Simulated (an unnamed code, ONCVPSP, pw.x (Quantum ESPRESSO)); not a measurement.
## What a changed setting does to a pw.x run (diamond Os)

Potential: optimised norm-conserving Vanderbilt (ONCV), ONCVPSP 4.0.1.1 (patched build), PBEsol; core [Kr] 4d10 4f14, reference 5s2 5p6 5d6 6s2; waves: 5s+6s: rc 1.55 bohr, ncon 4, nbas 8, qcut 8.8 1/bohr, 3 projectors, debl 1.5 Ha; 5p: rc 1.65 bohr, ncon 5, nbas 9, qcut 10.5 1/bohr, 2 projectors, debl 0.7 Ha; 5d: rc 1.45 bohr, ncon 5, nbas 9, qcut 5.9 1/bohr, local; local part: the d channel; core correction: Teter function fitted to the true core (icmod 2), fcfact 0.3. In the p channel the program set the typed energies aside and used -1.869, 0.250 Ha.

The reference run (k-mesh 8³, cutoffs 100/400 Ry, Fermi–Dirac 0.01 Ry, mixing_beta 0.4, conv_thr 1e-9, no spin) gives -1.81 GPa at 20.823 Å³/atom, where all-electron LAPW gives 0.05 GPa. This run, with its own iteration cap, changes electron_maxstep to 2, a wrong or extreme entry chosen on purpose.

```
&control
  calculation='scf', prefix='x', pseudo_dir='./', outdir='./tmp', tstress=.true., disk_io='none'
/
&system
  ibrav=0, nat=2, ntyp=1, ecutwfc=100, ecutrho=400, nbnd=26,
  occupations='smearing', smearing='fd', degauss=0.01
/
&electrons
  conv_thr=1e-09, mixing_beta=0.4, electron_maxstep=2
/
ATOMIC_SPECIES
Os 1.0 Os.UPF
CELL_PARAMETERS angstrom
  0.00000000 2.75115103 2.75115103
  2.75115103 0.00000000 2.75115103
  2.75115103 2.75115103 0.00000000
ATOMIC_POSITIONS crystal
Os 0.0000 0.0000 0.0000
Os 0.2500 0.2500 0.2500
K_POINTS automatic
8 8 8 0 0 0
```

```bash
pw.x < Os.scf.in > Os.scf.out
```

Problem. How does the run end?

Solution. It does not reach self-consistency within its iteration cap.

```
Message from routine setup:
     using ibrav=0 with symmetry is DISCOURAGED, use correct ibrav instead
     lattice parameter (alat)  =       7.3524  a.u.
     unit-cell volume          =     281.0411 (a.u.)^3
     number of electrons       =        32.00
     number of Kohn-Sham states=           26
     kinetic-energy cutoff     =     100.0000  Ry
     charge density cutoff     =     400.0000  Ry
     scf convergence threshold =      1.0E-09
     Exchange-correlation= PBESOL
     number of k points=    29  Fermi-Dirac smearing, width (Ry)=  0.0100
     iteration #  1     ecut=   100.00 Ry     beta= 0.40
     total energy              =    -403.07003965 Ry
     estimated scf accuracy    <       0.05168684 Ry
     iteration #  2     ecut=   100.00 Ry     beta= 0.40
     total energy              =    -403.06538213 Ry
     estimated scf accuracy    <       0.01465857 Ry
     convergence NOT achieved after   2 iterations: stopping
     Message from routine punch:
     Nothing written, as per user request (disk_io='none')
```

The run took about 30 s on one core of a shared host (Neoverse-N1, 64 threads, 124 GiB, load 55).

The version of Quantum ESPRESSO was 7.5.
